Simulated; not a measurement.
# What DFT gives for Bi2Au

```xyz
6
Lattice="-0.0127 -0.0398 5.7595 3.7758 -3.7775 2.8973 3.7507 3.7397 -2.9138" Properties=species:S:1:pos:R:3 pbc="T T T"
Au    0.1675   -0.1594    1.4694
Au    3.8958   -3.6086    7.3800
Bi    4.9866    1.1161    2.7403
Bi    2.4945    1.2326    0.0811
Bi    2.7160   -1.1491    2.8301
Bi    4.9798   -1.2561    5.5934
```

Level: PBE, no spin polarisation; 420 eV; 4×4×4 (shifted by 0.5, 0, 0 steps) mesh; fermi-dirac occupations (width 0.1 eV); the program, fixed geometry.

**Formation energy.** 0.05 eV an atom against the elements' usual phases (free molecules for gases, crystals otherwise, with no correction for O₂ or N₂), too near zero to call. Relaxing would lower it.
**Forces.** The largest is on Au2: 0.86 eV/Å, components (-0.21, -0.17, -0.81). It makes 156° with the line to a nearest neighbour, Au1 at 2.77 Å, pointing away from it.
**Electronic structure.** It is a metal, with about 2.3 states/eV a cell as the mean within 0.25 eV of the Fermi level, mostly Bi p (77 %).
**Charges.** Bader charges in e: Bi +0.26 to +0.32, Au -0.57. In the mean Bi gives up most and Au takes most.

Origin: a known structure type with other elements, at an estimated volume, so it need not be a known compound. Caveats: the k mesh is coarse if the cell is a metal.

Run time: the run behind this (6 atoms in its input) needed 83 s on one thread (processor not recorded). The program was a development build.
